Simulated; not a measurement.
# InGe3O3: competing structures

Level of theory: DFT PBE, scalar-relativistic, plane waves, PAW. Settings: cutoff 420 eV, Γ-centred meshes spaced at most about 0.3 Å⁻¹, and about 0.25 Å⁻¹ or finer for metals (2π included), Gaussian smearing. No spin polarisation.

Energies over the elements count from the elements' standard structures at the same level (O₂ as a molecule), with no fitted energy shifts.

All energies are static (0 K, no zero-point motion). Larger cells and other orderings weren't all tried, so the list isn't exhaustive. Weakly bound directions are ill-defined at this level, which has no dispersion term (Cm, P4/nmm, P-31m), and this can change margins and order among such cells. In Cm, R3m an odd number of electrons in the primitive cell allows no gap without spin; a larger cell or a magnetic state could open one.

Invented guesses were relaxed alike, and ends that match in structure were merged. ΔE counts from the first row. Coordination counts O atoms around Ge and In (those within 1.25 times the shortest such distance or 1.15 times the sum of covalent radii, 1.27 where that leaves under three; a plus sign parts nearer from farther groups; the shortest distance is added where it exceeds 1.18 times the sum of covalent radii; a slash parts the counts of unlike sites). The ends were matched against large subsets of the Crystallography Open Database and the Materials Project, so a missing match doesn't prove that a structure is unreported.

```tsv
#	reached from	type and space group	atoms	Å³/atom	coordination	ΔE (meV/atom)	gap on mesh (eV)	in databases
1	Zn3SbN3 type (Cm)	Cm (No. 8)	7	18.7	In 1, Ge 2/3	0	0.00	no match
2	a cell proposed by chemical analogy	P4/nmm (No. 129)	14	17.7	In 4 from 4.3 Å, Ge 4	47	0.00	no match
3	a cell proposed by chemical analogy	P-31m (No. 162)	14	17.7	In 6, Ge 1	61	0.00	no match
4	Tl3AsSe3 type (R3m)	R3m (No. 160)	7	16.3	In 3, Ge 1+2	111	0.00	no match
```

The lowest: Space group Cm (No. 8), monoclinic, a = 5.876 Å, b = 8.022 Å, c = 6.068 Å, β = 113.4°. In has 1 O at 2.38 Å; Ge on a site of symmetry m has 2 O at 1.98 Å; Ge on a site of symmetry 1 has 1 O at 1.88 Å and 2 O at 2.02 Å; O on a site of symmetry 1 is surrounded by 3 Ge at 1.98–2.02 Å; O on a site of symmetry m is surrounded by 2 Ge at 1.88 Å and 1 In at 2.38 Å. Its energy over the elements is −0.90 eV/atom. It lies below the elements, which doesn't yet make it stable against other compounds or structures. An observed structure of this formula, if there is one, may be missing.

```
CELL_PARAMETERS angstrom
2.93791 -4.01101 0.00000
2.93791 4.01101 0.00000
-2.41259 0.00000 5.56748
ATOMIC_POSITIONS crystal
In 0.97931 0.97931 0.06992
Ge 0.50438 0.50438 0.12952
Ge 0.77425 0.18562 0.58193
Ge 0.18562 0.77425 0.58193
O 0.80590 0.43037 0.36031
O 0.43037 0.80590 0.36031
O 0.06642 0.06642 0.48821
```

The second: Space group P4/nmm (No. 129), tetragonal, a = 3.597 Å, c = 19.187 Å. Around In lie 4 In at 3.36 Å, 4 In at 3.60 Å, 4 Ge at 3.80 Å and 4 O at 4.29 Å; Ge on its first site has 4 O at 2.08 Å; Ge on its second site is surrounded by 4 O at 2.08 Å; O on a site of symmetry -4m2 has 4 Ge at 2.08 Å and 4 O at 2.54 Å; 2 more sites not described. The shortest distance is 1.88 Å (Ge–O) in the first and 2.08 Å (Ge–O) in the second. Cells relaxed within their symmetry can be saddle points. Some structure types and database cells were kept out of the candidates from the start, so a known form may be missing.
